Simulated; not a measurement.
Two states of Cs$_{2}$NaGdCl$_{6}$

```yaml
crystal:
  lattice:
    - [0.00000, 5.43863, 5.43863]
    - [5.43863, 0.00000, 5.43863]
    - [5.43863, 5.43863, 0.00000]
  atoms:
    - { symbol: Gd, position: [0.00000, 0.00000, 0.00000] }
    - { symbol: Na, position: [0.50000, 0.50000, 0.50000] }
    - { symbol: Cs, position: [0.25000, 0.25000, 0.25000] }
    - { symbol: Cs, position: [0.75000, 0.75000, 0.75000] }
    - { symbol: Cl, position: [0.75098, 0.24902, 0.24902] }
    - { symbol: Cl, position: [0.24902, 0.75098, 0.75098] }
    - { symbol: Cl, position: [0.24902, 0.75098, 0.24902] }
    - { symbol: Cl, position: [0.75098, 0.24902, 0.75098] }
    - { symbol: Cl, position: [0.24902, 0.24902, 0.75098] }
    - { symbol: Cl, position: [0.75098, 0.75098, 0.24902] }
```

Single point with PBE, with U_eff = 2.15 eV on Gd f (all-electron-ortho-atomic projectors). Cutoff 420 eV, PAW datasets, 4×4×4 Γ-centred k mesh, fermi-dirac filling (width 0.0189 eV).

State A: no moments (no spin polarisation). State B: Gd1 up (collinear spin).

Problem. Compare the two self-consistent states.

Solution. State B is lower by 881.5 meV an atom at zero smearing; in free energy at this smearing B lies -880.5 meV an atom from A.

```csv
state,free energy (meV/atom),largest moment in a small sphere (μB),net moment (μB/cell),gap on mesh (eV),pressure (GPa),largest force (eV/Å)
A,880.5,0.00,0.00,metal,-0.1,0.39
B,0.0,6.93,7.00,3.50,-0.1,0.41
```

Origin: a known structure type with other elements, at an estimated volume, so it need not be a known compound. Caveats: open f shell without moments; odd electron count without spin polarisation, so a magnetic state may lie lower.

Of two timed runs behind this (inputs of 10 atoms), the shorter took 41 s of wall time and the longer 45 s, on 2 threads (processor not recorded). The program was a development build.
